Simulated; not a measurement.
## Forms of Sn5Ge2Se: one energy to predict

The calculation used an electronic-structure code, DFT PBE, scalar-relativistic, plane waves, PAW. All cells share a 420 eV cutoff and Γ-centred k meshes spaced at most about 0.3 Å⁻¹ (about 0.25 or finer for metals, 2π included). No spin polarisation.

These are static total energies at zero pressure. Rows are sorted by volume; energies count from the lowest form computed. Coordination counts Ge or Se atoms around Sn (for each partner element, those within 1.25 times its shortest distance or 1.15 times the sum of covalent radii, where it is the nearest in units of that sum or under 1.3; a plus sign parts groups by distance over the sum of covalent radii; the shortest distance is added where it exceeds 1.18 times the sum of covalent radii; a slash parts the counts of unlike sites). The table shows 6 of 7 forms computed.

| row | form | source | atoms | coordination | V (Å³/atom) | gap on mesh (eV) | ΔE (meV/atom) |
| --- | --- | --- | --- | --- | --- | --- | --- |
| 1 | I4/mmm | invented | 8 | Sn 2 from 3.4 Å/6 from 3.1 Å | 24.9 | 0 | 117 |
| 2 | P4/mmm | invented | 8 | Sn 2+4 from 3.3 Å/6 from 3.2 Å | 25.1 | 0 | ? |
| 3 | I4/mcm | invented | 16 | Sn 5/6 | 25.2 | 0 | 40 |
| 4 | Imm2 | invented | 8 | Sn 4/5/8 from 4.2 Å | 26.3 | 0 | 20 |
| 5 | I4mm | invented | 8 | Sn 3/4 from 3.6 Å | 26.4 | 0 | 76 |
| 6 | R-3m | invented | 8 | Sn 3/6/6 from 4.2 Å | 26.4 | 0 | 0 |

The cell of row 2:

```xyz
8
Lattice="5.5402 0.0000 0.0000 0.0000 5.5402 0.0000 0.0000 0.0000 6.5426" Properties=species:S:1:pos:R:3 pbc="T T T"
Sn    2.7701    0.0000    1.6964
Sn    0.0000    2.7701    1.6964
Sn    2.7701    0.0000    4.8462
Sn    0.0000    2.7701    4.8462
Sn    0.0000    0.0000    0.0000
Ge    2.7701    2.7701    0.0000
Ge    0.0000    0.0000    3.2713
Se    2.7701    2.7701    3.2713
```

Problem. Estimate the missing energy, and say where the row ranks.

Solution. 116 meV/atom, which puts it above row 5 and level, within the accuracy, with row 1. Counting Ge or Se atoms around Sn, row 2 has Sn 2+4 from 3.3 Å/6 from 3.2 Å and the lowest form (row 6) has Sn 3/6/6 from 4.2 Å.

An observed structure of this formula, if there is one, may be missing.

The k mesh leaves some 4 meV/atom of noise in the energy of each metallic cell. The zero gap of R-3m, I4/mcm, I4mm, P4/mmm, I4/mmm may come from the functional, which often closes small gaps. Cells relaxed within their symmetry can be saddle points. Some structure types and database cells were kept out of the candidates from the start, so a known form may be missing.
